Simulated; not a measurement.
# BaF2 (CdI2 type): other levels of theory at one geometry

One table from this session's results is given with a row withheld; the runs are named, their logs left out.

Program: an electronic-structure code. Level of theory: DFT at several levels, plane waves, PAW. These are calculated values, not measurements.

1 further run of the same task is left out (it didn't finish).

### Starting point

Symmetry: P-3m1, No. 164, trigonal system. Conventional cell: a = 4.203 Å, b = 4.203 Å, c = 5.454 Å, α = 90.00°, β = 90.00°, γ = 120.00°. Ba (site symmetry -3m) has 6 F at 2.62 Å as nearest neighbours. F (site symmetry 3m) is surrounded by 3 Ba at 2.62 Å.

Structure file:

```cif
data_structure
_symmetry_space_group_name_H-M 'P-3m1'
_symmetry_Int_Tables_number 164
_cell_length_a 4.2035
_cell_length_b 4.2035
_cell_length_c 5.4536
_cell_angle_alpha 90.000
_cell_angle_beta 90.000
_cell_angle_gamma 120.000
_cell_volume 83.45
loop_
_atom_site_label
_atom_site_type_symbol
_atom_site_symmetry_multiplicity
_atom_site_Wyckoff_symbol
_atom_site_fract_x
_atom_site_fract_y
_atom_site_fract_z
_atom_site_occupancy
Ba1 Ba 1 a 0.00000 0.00000 0.00000 1
F1 F 2 d 0.33333 0.66667 0.17990 1
```

An earlier run at PBE left this cell at 27.817 Å³/atom and -0.01 GPa (10×10×6 mesh), gap on the mesh 5.77 eV.

Levels to run: PBE+SOC; r²SCAN; PBEsol; LDA; HSE06. Hardware: 2 threads of AMD EPYC 9R45 (Zen 5), shared host.

Set-up of the first run:

input.yaml

```yaml
crystal:
  lattice:
    - [4.2034875388, 0.0, 0.0]
    - [-2.1017437694, 3.6403269931, 0.0]
    - [0.0, 0.0, 5.4535822274]
  atoms:
    - { symbol: Ba, position: [0.0, 0.0, 0.0] }
    - { symbol: F, position: [0.3333333333, 0.6666666667, 0.1799007586] }
    - { symbol: F, position: [0.6666666667, 0.3333333333, 0.8200992414] }
basis:
  ecutwfc: 420
  ecutrho_ratio: 4
kpoints:
  mp_grid: { grid: [10, 10, 6] }
hamiltonian:
  xc: pbe
scf:
  occupations: { method: gaussian, width: 0.05 }
output:
  forces: true
  stress: true
  eigenvalues: true
  populations: true
  dos: { projected: true, de: 0.02 }
  write_density: true
  write_potential: true
  elf: true
  volumetric_format: npy
magnetization:
  noncollinear: true
  spin_orbit: true
```

Run with:

```
$ dft run input.yaml --threads 2 --pin off --max-ram 2662MiB --backend cpu --events-out ev --progress --plain --runs-dir out
```

Steps of the session up to this table: PBE+SOC; r²SCAN; PBEsol; LDA; HSE06.

One table of the session follows, with a row left open; its other results are not shown here.

| level | gap on the mesh (eV) | pressure (GPa) |
| --- | --- | --- |
| PBE | 5.77 | 0.0 |
| LDA | 5.63 | -3.4 |
| PBEsol | ? | ? |
| PBE+SOC | 5.73 | 0.0 |
| r²SCAN | 6.46 | -0.7 |
| HSE06 | 7.58 | -0.6 |

Estimate the missing values for PBEsol.

The run gave: gap on the mesh (eV): 5.86; pressure (GPa): -1.7. In the column «gap on the mesh (eV)» it lies between PBE (5.77) and r²SCAN (6.46).

The pressure runs from -3.4 GPa (LDA) to 0.0 GPa (PBE); a negative pressure means that level wants a smaller cell, a positive one a larger cell. The gap is widest with HSE06 (7.58 eV) and narrowest with LDA (5.63 eV). Total energies of different levels have different zeros and can't be compared.

Caveats from the session: Warnings in the runs' records: stress scf threshold loose, stress exchange threshold loose.

Wall times with 3 atoms in the input: LDA single point, 1.2 s; PBEsol single point, 1.2 s; r2SCAN single point, 2.9 s; PBE single point with spin-orbit coupling, 8.6 s; PBE single point, 10 s; HSE06 single point, 23 s. They ran on 2 threads of AMD EPYC 9R45 (Zen 5). The times give a sense of scale, and aren't a controlled comparison. The machines were shared, and the program was a development build.
